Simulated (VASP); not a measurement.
Here is a VASP 6.6.1 calculation.

The input INCAR:

```
SYSTEM = CdSe2O5
ALGO = Fast
EDIFF = 1E-6
ENCUT = 520
GGA = PE
ISIF = 2
ISMEAR = -1
LASPH = .True.
LCHARG = .False.
LREAL = Auto
LWAVE = .False.
NBANDS = 68
NELM = 100
PREC = Accurate
SIGMA = 0.05
```

The input KPOINTS:

```
k-points
0
Gamma
  3 3 3
  0 0 0
```

The input POSCAR:

```
CdSe2O5
1.0
    4.0785540000      5.6756730000      0.0490790000
    3.9721520000     -5.6002440000      0.0627210000
    2.8901500000      0.0340860000     -5.1439750000
Cd Se O
2 4 10
Direct
    0.6020337652      0.4186120094      0.7644372259
    0.4053674821      0.5762563055      0.2573386151
    0.2550992001      0.9699306048      0.4096816239
    0.0281135207      0.7228563775      0.0983084207
    0.7198051108      1.0199588230      0.5923794638
    0.9803519831      0.2692548070      0.9067164257
    0.4617279109      0.8621624839      0.3317092010
    0.0885362124      0.4950753303      0.1822759420
    0.5347252393      0.1225277412      0.7543755252
    0.9453567566      0.4938013612      0.7619342783
    0.4294840620      0.2393048667      0.2673106088
    0.7754196675      0.6056072473      0.2836613930
    0.5885255564      0.7267844680      0.8222069303
    0.2334346969      0.3734604880      0.7525333146
    0.1040617092      0.9532235754      0.2166395405
    0.8784736694      0.0491998244      0.8022277463
```

Potentials or basis: VASP PAW PBE potentials, release 64 (Cd, Se, O).

The run is started by

```console
$ cat potpaw_PBE.64/Cd/POTCAR potpaw_PBE.64/Se/POTCAR potpaw_PBE.64/O/POTCAR > POTCAR
$ mpirun -np 1 vasp_std > vasp.out
```

Problem. What does it give for the largest force?

Solution. 7.561 eV/Å.

Problem. What does it give for the band gap on the k mesh?

Solution. 2.35 eV, indirect (least direct gap 2.54 eV).

Problem. Estimate the pressure.

Solution. 8.1 GPa.

Stress tensor (GPa, compression positive):
```
14.38  2.06  1.20
 2.06  4.67  2.82
 1.20  2.82  5.19
```

Caveat: an odd mesh through Γ misses points on the zone boundary, where band edges often lie; forces of over 1 eV/Å show positions far from the minimum, so gaps and moduli don't describe the material at rest.

Timing: the PBE single point behind this (16 atoms in its input) took 2.9 min (wall time) on one MPI rank of AMD EPYC 9R45 (Zen 5). The host was shared, so the time is rough.
